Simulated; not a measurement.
The elements of this relaxed trial crystal are hidden behind letters.

```
lattice vectors (Å)
  -1.7809    3.2980    4.4950
   1.7809   -3.2980    4.4950
   1.7809    3.2980   -4.4950
fractional positions
X 0.0000 0.0000 0.0000
Z 0.4954 0.6782 0.8172
Z 0.5046 0.3218 0.1828
Z 0.8610 0.6782 0.1828
Z 0.1390 0.3218 0.8172
Q 0.7887 0.5000 0.2887
Q 0.2113 0.5000 0.7113
```

These are results of DFT PBE, scalar-relativistic, plane waves, PAW, not measurements. The final run on the 7-atom cell used 420 eV, a Γ-centred 10×10×10 mesh, 0.10 eV smearing and no spin polarisation.

```
Space group                                 : Immm (No. 71)
Conventional cell                           : a = 3.562 Å, b = 6.596 Å, c = 8.990 Å
Volume per atom                             : 15.09 Å³
Density                                     : 2.59 g/cm³
Energy over the elements                    : −0.28 eV/atom
Gap on the 10×10×10 mesh of the 7-atom cell : 0 eV (a metal)
```

Energies are uncorrected and count from the elements' standard states at the same level.

Question: X is an s-block element of period 3, Z is a p-block element of period 3 and Q is a p-block element of period 2. Which elements are they?

Answer: X = Mg, Z = Si, Q = N, so the formula is MgSi4N2. Density times volume gives a mean mass of 2.59 × 15.09/1.6605 = 23.5 u per atom, and this set has 23.5 u. Mg is surrounded by 4 N at 2.26 Å; Si has 1 N at 1.75 Å and 3 Si at 2.37–2.41 Å; N is surrounded by 2 Si at 1.75 Å and 2 Mg at 2.26 Å. Other sets within the hints have nearly the same mass, so mass alone doesn't settle it; this one was computed.

A later test with randomly moved atoms came back to the same energy, though modes that don't fit the test's cell weren't probed.

Wall times with 7 atoms in the input, where recorded: PBE single point (2 runs), 31 to 32 s each; PBE cell relaxation (2 runs), 55 s to 2.4 min each. They ran on one thread of Arm Neoverse V1. Launch command: `dft run input.yaml --threads 1 --pin off --max-ram 2560MiB --backend cpu --events-out ev --progress --plain --runs-dir out`. This isn't a like-for-like benchmark. The hosts were shared, so the times are rough. The program was a development build.
